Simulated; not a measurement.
# SrIBr: a layer's gap in an electric field

A free-standing slab of SrIBr, 3 atoms in a cell of 4.425 × 4.425 Å, 3.82 Å thick (1H type), built from a prototype, its stability not tested in these runs. The program: PBE+D3(BJ), PAW, 420 eV, 6×6×1 mesh. A field x is applied in the vacuum along the normal, positive from the I side to the Br side, atoms held; the gap is the least over mesh and band path.

```
x (V/Å) gap y (eV)
  -0.20       3.563
   0.10       3.673
   0.20       3.709
   0.35           ?
```

Q: Fit y = E0 + c1 x + c2 x² to the other rows, say what c1 and c2 tell, and predict the missing gap.

A: As many rows as coefficients, so the curve passes through them. y = 3.6367 + 0.36500 x − 0.016667 x². The linear term, 0.365 eV per V/Å, needs a layer whose two sides differ, so that the two edge states have their centres apart along the normal; the quadratic term, 2 meV at the largest field, is too small for rows at 1 meV to fix. At x = 0.35 the fit asked for gives 3.762 eV. The run gave 3.762 eV, the same to the digits shown. The form still works here, 37 % of the fitted range beyond its end.

Spin-orbit coupling is left out, which matters for the bands of heavy elements. Semilocal functionals give gaps under the measured ones; changes of the gap mostly carry over better.

Time and hardware: 3 timed runs behind this (PBE+D3(BJ) single point; inputs of 3 atoms) needed 22 s of wall time each, on one thread (processor not recorded). The program was a development build.
